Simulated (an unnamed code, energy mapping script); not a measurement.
# RbCrCl3 in the perovskite structure: energy mapping under PBEsol+U (3.32 eV)

Wanted: the magnetic order of RbCrCl3 in the perovskite structure, its couplings and an estimate of its ordering temperature, by PBEsol+U (3.32 eV).

Main program and level: unnamed code; PBEsol with U = 3.32 eV on Cr d, ortho-atomic projectors; plane waves, U on orthogonalised atomic orbitals unless named otherwise, collinear spin, no spin–orbit coupling.

## 1. The structure

Symmetry: Pm-3m, No. 221, cubic system. Conventional cell: a = 4.950 Å, b = 4.950 Å, c = 4.950 Å, α = 90.00°, β = 90.00°, γ = 90.00°. Nearest to Rb lie 12 Cl at 3.50 Å. Cr has 6 Cl at 2.48 Å nearest. Cl has 2 Cr at 2.48 Å and 4 Rb at 3.50 Å nearest. Nearest to Cl lie 2 Cr at 2.48 Å and 4 Rb at 3.50 Å. perovskite prototype, lattice guessed from radii. Farther neighbours and most contacts between anions are not listed.

This cell was built for the study (perovskite prototype, lattice guessed from radii), not taken from an experiment; the compound need not form in this structure.

The cell was relaxed beforehand in the unnamed code under PBEsol with U = 3.15 eV on Cr d, ortho-atomic projectors, from parallel moments.

The U corrects the self-interaction that lets semilocal functionals spread d and f electrons too far. Its value here is typed, not computed.

## 2. A run to fix the orbital filling

A corrected shell can settle in several orbital fillings. One parallel run, with an occupation width a fifth wider than the orders use, therefore is to supply the occupation matrices. All orders start from them.

input.yaml reads:

```yaml
crystal:
  lattice:
    - [4.950142864, 4.950142864, 0.0]
    - [-4.950142864, 4.950142864, 0.0]
    - [0.0, 0.0, 4.950142864]
  atoms:
    - { symbol: Rb, position: [0.0, 0.5, 0.5] }
    - { symbol: Rb, position: [0.5, 0.0, 0.5] }
    - { symbol: Cr, position: [0.0, 0.0, 0.0], spin: 3.0 }
    - { symbol: Cr, position: [0.5, 0.5, 0.0], spin: 3.0 }
    - { symbol: Cl, position: [0.0, 0.0, 0.5] }
    - { symbol: Cl, position: [0.5, 0.5, 0.5] }
    - { symbol: Cl, position: [0.25, 0.25, 0.0] }
    - { symbol: Cl, position: [0.75, 0.75, 0.0] }
    - { symbol: Cl, position: [0.25, 0.75, 0.0] }
    - { symbol: Cl, position: [0.75, 0.25, 0.0] }
magnetization:
  spin_polarized: true
kpoints:
  mp_grid: { grid: [5, 5, 7] }
hamiltonian:
  xc: pbesol
  hubbard:
    sites: [{ species: Cr, l: d, u_eff: 3.32 }]
    projectors: ortho-atomic
scf:
  occupations: { method: fermi_dirac, width: 0.06 }
output:
  eigenvalues: true
```

Started as:

```
$ dft run input.yaml --threads 4 --pin off --max-ram 8192MiB --backend cpu --events-out ev --progress --plain --runs-dir out
```

Numbers of over 12 decimals in the logs are rounded to 6 here.

What it wrote:

```text
Engine: dft, aarch64-unknown-linux-gnu
Pseudopotentials: kind: paw
Pseudopotential: Rb, paw, valence charge 9, recommended cutoff 420 eV (normal), Rb.paw
Pseudopotential: Cr, paw, valence charge 14, recommended cutoff 420 eV (normal), Cr.paw
Pseudopotential: Cl, paw, valence charge 7, recommended cutoff 420 eV (normal), Cl.paw
Functional definition: PBEsol
  exchange = pbesol_x
  correlation = pbesol_c
Crystal: 10 atoms, lattice volume = 242.596 Å³
Basis set: ecut = 420 eV, 4733 PW (Γ)
Bands: 57, of which v1, the nominal top of the filled ones, is band 44 counted from 1 (43 counted from 0)
Symmetry: 32 space group operations
Space group: Pm-3m (ITA 221), of the structure as read, at distance tolerance 6.2e-5 Å
Magnetic group: BNS 221.92 (UNI 1594), of the structure as read, at distance tolerance 6.2e-5 Å
k-points: 24 of 175
Non-local potential: Rb, projectors of the file, l = 0: 3, l = 1: 2, l = 2: 2
Non-local potential: Cr, projectors of the file, l = 0: 3, l = 1: 2, l = 2: 3, l = 3: 1
Non-local potential: Cl, projectors of the file, l = 0: 2, l = 1: 2, l = 2: 2
PAW form: soft (Blöchl's): semilocal exchange-correlation on the pseudo side does not see the compensation charge
PAW frozen core: Rb, regenerated for the run's functional, and the local potential with it (the file was generated under x = pbe(κ = 0.804, μ = 0.219515), c = pbe(β = 0.066725))
PAW frozen core: Cr, regenerated for the run's functional, and the local potential with it (the file was generated under x = pbe(κ = 0.804, μ = 0.219515), c = pbe(β = 0.066725))
PAW frozen core: Cl, regenerated for the run's functional, and the local potential with it (the file was generated under x = pbe(κ = 0.804, μ = 0.219515), c = pbe(β = 0.066725))
PAW one-centre angular grid: Rb, 110 points (default); XC on 64 Gauss nodes
PAW one-centre angular grid: Cr, 590 points (default); XC on 64 Gauss nodes
PAW one-centre angular grid: Cl, 110 points (default); XC on 64 Gauss nodes
Initial density: superposition of atomic densities (chi_scale 0.1, normalization cell, long waves kept (reshape's long-wave potential 0.00 eV rms))
Starting moments: Σ|m| = 6 μB on 2 of 10 sites
Initial wavefunctions: pseudopotential atomic-orbital guess
Functional: x = pbesol(κ = 0.804, μ = 0.123457), c = pbesol(β = 0.046)
SCF iter   1: F=—  HF=-19509.293414 eV  |F-HF|=—  |Δ(HF+E_count)|=         —  Δρ=5.11e-2 (↑5.11e-2 ↓2.25e-2)  dr2=1.01e1  dr2_m=1.72e0  M=8.000 μB ∫|m|=8.622 μB  β_m=1.00  ethr=3.10e-3  ⟨swp⟩=9.3  Hψ=12192  notcnv=0  defer=17
preconditioner: auto → Kerker (q_TF=auto, 2.304 Å⁻¹)  [metal: Δε(μ)=0.037 eV  Ē_g=10.518 eV  σ=0.060 eV  W_gap=0.15  n_scr=46 (ndim 8)  ℏωp=19.7 eV  f_vac=0.000  D(μ)=1.79/eV (n_scr^D=4)]
[...]
spin=Collinear: Kerker preconditioning applied to the charge; magnetization (m = ρ↑ − ρ↓) channel mixes plain (no charge-response kernel on spin).
[...]
an SCF along what the orbitals of the run's state read of its open shells (or to have them read: on a GPU, or by another smearing), with 16 of the crystal's symmetry operations given up (36 k-points in place of 24), reached no lower state that the run goes on to. This is no proof of a minimum
[...]
spin=Collinear: Kerker preconditioning applied to the charge; magnetization (m = ρ↑ − ρ↓) channel mixes plain (no charge-response kernel on spin).
[...]
an SCF along what the orbitals of the run's state read of its open shells (or to have them read: on a GPU, or by another smearing), with 16 of the crystal's symmetry operations given up, reached no lower state that the run goes on to. This is no proof of a minimum
SCF converged after 17 iterations
Magnetization: 8.0000 μB (48.0000 up, 40.0000 down)
Absolute magnetization: 8.6387 μB (∫|ρ↑−ρ↓|, with the PAW one-centre terms)
Spin contamination: 0.1633 ħ² per cell (⟨S²⟩ above its minimum at these occupations)
Per-site moments (μB) at R_I (Å): [(0.00204907, 1.443865), (0.00204907, 1.443865), (3.569320, 1.0209669657), (3.569320, 1.0209669657), (-0.034348, 1.0209669657), (-0.034348, 1.0209669657), (-0.033899, 1.0209669657), (-0.033899, 1.0209669657), (-0.033899, 1.0209669657), (-0.033899, 1.0209669657)]
Free energy (F): -19508.067496 eV
Harris-Foulkes:  -19508.067496 eV  (|F-HF|=1.38e-8)
Internal energy: -19508.048334 eV  (E = F + TS)
E sigma→0 (E₀):  -19508.057915 eV
Entropy (-TS):   -0.019162 eV (-1.916 meV/atom)
Fermi energy:    5.663734 eV
--- Per-component energies (eV) ---
  E_band       = -844.109154
  E_kinetic    = 2035.835761
  E_local      = -7041.248123  (includes V_loc(G=0)·N_el)
  E_nonlocal   = 697.664399
  E_hartree    = 2688.461644
  E_xc         = -1167.913120
  E_vxc        = -1351.080750  (∫ρ·V_xc dr)
  E_hubbard    = 2.569204  (on-site DFT+U / exact-exchange correction)
  E_vhub       = -10.356410  (the Hubbard potential's part of the band-sum identity)
  E_paw        = -11334.302926  (= ΣΔE_a)
  E_vpaw       = -551.857946  (= ΣTr[D̂ρ^β])
  E_aug_tail   = 0.001263  (compensation charges beyond the density's cutoff)
  E_ewald      = -5390.154370
  E_core_change = 1.037933  (= ΣΔE_core)
  E_smearing   = -0.019162  (= −TS)
  E_closure    = 0.000000  (closes the sum)
  Σ components = -19508.067496   (vs F -19508.067496, Δ=0.00e0)
--- Band table (eV; the first three rows and the last of 48) ---
  k-point 0 ↑: bands = [... 40 lower, 3.2398, 3.2398, 3.6094, 4.0566, 4.0566, 4.1178, 4.5402, 4.5578, ... 9 higher]
  k-point 1 ↑: bands = [... 40 lower, 3.4462, 3.4462, 3.6138, 4.0721, 4.0721, 4.1350, 4.5396, 4.8994, ... 9 higher]
  k-point 2 ↑: bands = [... 40 lower, 3.6238, 3.8280, 3.8280, 4.1228, 4.1228, 4.1771, 4.5384, 5.3156, ... 9 higher]
  k-point 23 ↓: bands = [... 40 lower, 9.3310, 9.4687, 9.7966, 9.8386, 9.8552, 9.9020, 10.1190, 10.1897, ... 9 higher]
Occupation matrices written to <dir>
```

It took 5.7 min on 4 threads of Arm Neoverse V1, shared host; peak memory 2.7 GiB; 22 min of CPU time.

Reading the cycles: dr2 is the Hartree energy of the density residual (eV), the measure of convergence; HF is the Harris–Foulkes estimate of the energy, which meets the free energy F at convergence.

This step gave:

* final state: ferromagnetic
* electrons in the corrected shells: 4.667, 4.667 e
* largest moment: 3.569 μB

## 3. Parallel start in cell A (10 atoms)

Each cell gets its own parallel run on the same mesh, so that most of the mesh error cancels in the differences.

This run holds the same structure in another cell (a 7.001 → 4.950 Å, c 4.950 → 7.001 Å).

input.yaml reads:

```yaml
crystal:
  lattice:
    - [0.0, 0.0, 4.950142864]
    - [4.950142864, 4.950142864, 0.0]
    - [-4.950142864, 4.950142864, 0.0]
  atoms:
    - { symbol: Rb, position: [0.5, 0.0, 0.5] }
    - { symbol: Rb, position: [0.5, 0.5, 0.0] }
    - { symbol: Cr, position: [0.0, 0.0, 0.0], spin: 3.0 }
    - { symbol: Cr, position: [0.0, 0.5, 0.5], spin: 3.0 }
    - { symbol: Cl, position: [0.5, 0.0, 0.0] }
    - { symbol: Cl, position: [0.5, 0.5, 0.5] }
    - { symbol: Cl, position: [0.0, 0.25, 0.25] }
    - { symbol: Cl, position: [0.0, 0.75, 0.75] }
    - { symbol: Cl, position: [0.0, 0.25, 0.75] }
    - { symbol: Cl, position: [0.0, 0.75, 0.25] }
magnetization:
  spin_polarized: true
kpoints:
  mp_grid: { grid: [7, 5, 5] }
hamiltonian:
  xc: pbesol
  hubbard:
    sites:
      - { species: Cr, l: d, u_eff: 3.32 }
      - { site: 2, l: d, u_eff: 3.32, starting_ns: [{ spin: up, occupation_matrix: cr3_major }, { spin: down, occupation_matrix: cr3_minor }] }
      - { site: 3, l: d, u_eff: 3.32, starting_ns: [{ spin: up, occupation_matrix: cr4_major }, { spin: down, occupation_matrix: cr4_minor }] }
    projectors: ortho-atomic
    occupation_matrices:
      cr3_major:
        matrix:
          - [0.671, 0.0, 0.0, 0.0, 0.0]
          - [0.0, 0.993, 0.0, 0.0, 0.0]
          - [0.0, 0.0, 0.993, 0.0, 0.0]
          - [0.0, 0.0, 0.0, 0.677, 0.0]
          - [0.0, 0.0, 0.0, 0.0, 0.993]
      cr3_minor:
        matrix:
          - [0.11, 0.0, 0.0, 0.0, 0.0]
          - [0.0, 0.04, 0.0, 0.0, 0.0]
          - [0.0, 0.0, 0.04, 0.0, 0.0]
          - [0.0, 0.0, 0.0, 0.11, 0.0]
          - [0.0, 0.0, 0.0, 0.0, 0.04]
      cr4_major:
        matrix:
          - [0.671, 0.0, 0.0, 0.0, 0.0]
          - [0.0, 0.993, 0.0, 0.0, 0.0]
          - [0.0, 0.0, 0.993, 0.0, 0.0]
          - [0.0, 0.0, 0.0, 0.677, 0.0]
          - [0.0, 0.0, 0.0, 0.0, 0.993]
      cr4_minor:
        matrix:
          - [0.11, 0.0, 0.0, 0.0, 0.0]
          - [0.0, 0.04, 0.0, 0.0, 0.0]
          - [0.0, 0.0, 0.04, 0.0, 0.0]
          - [0.0, 0.0, 0.0, 0.11, 0.0]
          - [0.0, 0.0, 0.0, 0.0, 0.04]
scf:
  occupations: { method: fermi_dirac, width: 0.05 }
output:
  eigenvalues: true
  write_density: true
  write_potential: true
  elf: true
  volumetric_format: npy
```

What it wrote:

```text
[...]
Crystal: 10 atoms, lattice volume = 242.596 Å³
Basis set: ecut = 420 eV, 4733 PW (Γ)
Bands: 57, of which v1, the nominal top of the filled ones, is band 44 counted from 1 (43 counted from 0)
Symmetry: 32 space group operations
[...]
k-points: 24 of 175
[...]
Starting moments: Σ|m| = 6 μB on 2 of 10 sites
[...]
SCF iter   1: F=—  HF=-19509.785481 eV  |F-HF|=—  |Δ(HF+E_count)|=         —  Δρ=4.84e-2 (↑4.84e-2 ↓2.28e-2)  dr2=8.75e0  dr2_m=1.68e0  M=8.000 μB ∫|m|=8.583 μB  β_m=1.00  ethr=3.10e-3  ⟨swp⟩=9.3  Hψ=12123  notcnv=0  defer=13
[...]
SCF iter  16: F=-19508.064527 eV  HF=-19508.064527 eV  |F-HF|=6.88e-9  |Δ(HF+E_count)|=   6.46e-8  Δρ=1.84e-6 (↑1.84e-6 ↓9.92e-7)  dr2=2.75e-8  dr2_m=1.31e-9  M=8.000 μB ∫|m|=8.644 μB  ethr=1.14e-10  ⟨swp⟩=12.2  Hψ=11705  notcnv=0
SCF 1 converged in 16 iterations: F = -19508.064527 eV  dr2 = 2.75e-8
[...]
SCF converged after 16 iterations
Magnetization: 8.0000 μB (48.0000 up, 40.0000 down)
Absolute magnetization: 8.6389 μB (∫|ρ↑−ρ↓|, with the PAW one-centre terms)
[...]
Per-site moments (μB) at R_I (Å): [(0.0020494, 1.443865), (0.0020494, 1.443865), (3.569391, 1.0209669657), (3.569391, 1.0209669657), (-0.034425, 1.0209669657), (-0.034425, 1.0209669657), (-0.033878, 1.0209669657), (-0.033878, 1.0209669657), (-0.033878, 1.0209669657), (-0.033878, 1.0209669657)]
Free energy (F): -19508.064527 eV
[...]
Internal energy: -19508.050793 eV  (E = F + TS)
E sigma→0 (E₀):  -19508.057660 eV
Entropy (-TS):   -0.013733 eV (-1.373 meV/atom)
Fermi energy:    5.664535 eV
[...]
--- Specified on-site occupations, and those of the state reported ---
  electrons in the specified blocks: 9.3340 specified, 9.3345 found
  site 2 (l=d) ↑: largest change of an orbital's occupation 0.0015; electrons 4.3270 specified, 4.3257 found; spectral distance 0.0023
[...]
site 3 (l=d) ↓: largest change of an orbital's occupation 0.0004; electrons 0.3400 specified, 0.3415 found; spectral distance 0.0007
[...]
--- Band table (eV; the first three rows and the last of 48) ---
  k-point 0 ↑: bands = [... 40 lower, 3.2398, 3.2398, 3.6097, 4.0564, 4.0564, 4.1189, 4.5371, 4.5607, ... 9 higher]
  k-point 1 ↑: bands = [... 40 lower, 3.3072, 3.3779, 3.4979, 3.9970, 4.0002, 4.0605, 4.6521, 4.8529, ... 9 higher]
  k-point 2 ↑: bands = [... 40 lower, 3.5439, 3.6189, 3.6197, 3.8222, 3.8437, 3.8861, 4.7801, 4.8616, ... 9 higher]
  k-point 23 ↓: bands = [... 40 lower, 9.3322, 9.4698, 9.7975, 9.8384, 9.8550, 9.9030, 10.1187, 10.1893, ... 9 higher]
Occupation matrices written to <dir>
```

It took 22 s on 4 threads; peak memory 1 GiB; 84 s of CPU time.

Spin moment in the sphere by atom:

```
atom  spin moment in the sphere (μB)
 Rb1                            0.00
 Rb2                            0.00
 Cr3                            3.57
 Cr4                            3.57
 Cl5                           -0.03
 Cl6                           -0.03
 Cl7                           -0.03
 Cl8                           -0.03
 Cl9                           -0.03
Cl10                           -0.03
```

The run ends ferromagnetic.

Spin density in the ac plane at fractional y = 0.000, with atoms of Rb and Cr and Cl within 0.2 Å of it.

Ten even steps from '_' (-0.1 e/Å³) to '@' (5.0 e/Å³), each cell a mean:
```
##--____________________..++
::..______________________..
____________________________
____________________________
____________________________
____________________________
____________________________
____________________________
____________________________
____________________________
____________________________
____________________________
____________________________
____________________________
____________________________
____________________________
..__________________________
==::____________________..--
@@==____________________..**
```
Columns run along a (5.0 Å), rows up along c (7.0 Å). Atoms in or near the plane, at fractional coordinates: Rb at (0.50, 0.50), Cr at (0.00, 0.00), Cl at (0.50, 0.00).

ELF in the ac plane at fractional y = 0.000, with atoms of Rb and Cr and Cl within 0.2 Å of it. It is the smooth field of the valence electrons, not physical close to the nuclei.

Ten even steps from '0' (0.01) to '9' (0.93), each cell a mean:
```
97327876885158
64126899984135
11113789852111
00001345420000
00000000000000
00000122200000
00002688751000
00017998984000
00048953797100
00048831697200
00028987896100
00004899972000
00000355420000
00000000000000
00000122100000
11002577641001
32115899973113
86227988884147
98327853785159
```
Columns run along a (5.0 Å), rows up along c (7.0 Å). Atoms in or near the plane, at fractional coordinates: Rb at (0.50, 0.50), Cr at (0.00, 0.00), Cl at (0.50, 0.00).

(Continued in part 2 of 2.)

[Logs and program files are shortened in this print: banners, set-up blocks, solver, clock and traceback lines can be left out without a mark of their own.]

[Logs are printed without paths, hosts, clocks, repeated set-up lines and the standing remarks that a program may print on its own settings, such as how far it seeks lower states.]

[Hosts, paths, dates, database ids (printed as entryN), source tags and the programs' standing remarks are cut or masked in the printed files.]

[Where a cell is said to come from a database of computed structures, the database is the Materials Project.]
